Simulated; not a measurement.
# EuZn, relaxed from a CsCl-type start to space group P4/mmm (read at 0.02 Å)

Computed with an electronic-structure code (plane waves, PAW, 420 eV cutoff): PBE, scalar-relativistic, collinear spin, Γ-centred 10×10×5 mesh, 0.05 eV Gaussian smearing; PAW files: the program's generated set soft_2.

```xyz
4
Lattice="3.7110 0.0000 0.0000 0.0000 3.7497 3.7497 0.0000 0.0000 7.4994" Properties=species:S:1:pos:R:3 pbc="T T T"
Eu    0.0000    0.0000    0.0000
Zn    1.8555    1.8749    1.8749
Eu    0.0000    0.0000    3.7497
Zn    1.8555    1.8749    5.6246
```

The compound is reported in the structure type of the start; the magnetic order of the run lowers its symmetry slightly.

Magnetic state: antiferromagnetic, site spin moments Eu 6.82, -6.82 μB.

Cell and atoms are those of this level's equilibrium.

The cell has space group P4/mmm (read at 0.01 Å). In it the stress is 0.00, 0.00, 0.00, 0.00, 0.00, 0.00 GPa and the largest force component 0.000 eV/Å. Each change below starts from this cell, without further relaxation. Stress is in GPa, positive in compression, in the order xx, yy, zz, yz, xz, xy; energies are counted from the cell above and are free energies with the smearing's entropy, which match forces and stress in a metal.

Problem. What happens when atom 3 (Eu) is moved by 0.02 Å along y?

Solution. The energy changes by 0.7 meV per cell, and the force on it along the shift is -0.066 eV/Å (−F/u = 3.30 eV/Å²). Stress: 0.01, 0.00, 0.00, 0.00, 0.00, 0.00.
```tsv
atom	Fx (eV/Å)	Fy	Fz
Eu1	0.000	0.017	0.000
Zn2	0.000	0.024	-0.019
Eu3	0.000	-0.066	0.000
Zn4	0.000	0.024	0.019
```

Problem. What happens when atom 2 (Zn) is moved by 0.12 Å along x?

Solution. The energy changes by 17.9 meV per cell, and the force on it along the shift is -0.297 eV/Å (−F/u = 2.48 eV/Å²). Stress: 0.03, 0.09, 0.09, 0.00, 0.00, 0.00.
```
atom  Fx (eV/Å)     Fy     Fz
 Eu1      0.139  0.000  0.000
 Zn2     -0.297  0.000  0.000
 Eu3      0.139  0.000  0.000
 Zn4      0.019  0.000  0.000
```
In a harmonic crystal the energy would rise by −½F·u = ½ × 2.48 × 0.12² eV = 17.8 meV, which matches.

Problem. What stress follows from an engineering strain of 3 % in yz, atoms carried along?

Solution. 0.06, 0.03, 0.03, -0.94, 0.00, 0.00 GPa; the energy changes by 9.1 meV per cell.
The change of the stress over the strain gives a clamped-atom stiffness of about 31 GPa for this component.
In a harmonic crystal the energy would rise by V(½Cε² − σ₀ε), with σ₀ the stress of the unstrained cell, = 9.1 meV, which matches.

Problem. A single strain component, atoms carried along, gave the stress 0.45, 1.28, 0.45, 0.00, 0.00, 0.00. Which component, and about how large?

Solution. An engineering strain of -2 % in yy; the energy changes by 8.2 meV per cell.

Without a U the 4f levels of Eu lie too near the Fermi level, so their share of the states there, and what hangs on it, is overstated. Scalar-relativistic only: spin–orbit splittings of the heavy atoms' levels are missing. The run wasn't fully tested for a lower electronic state. Site moments are of spin, integrated over atomic spheres.

Cost: 5 timed runs behind this (inputs of 4 atoms) took 68 s to 3.7 min of wall time each (median 2 min), on 2 threads (processor not recorded). The program was a development build.
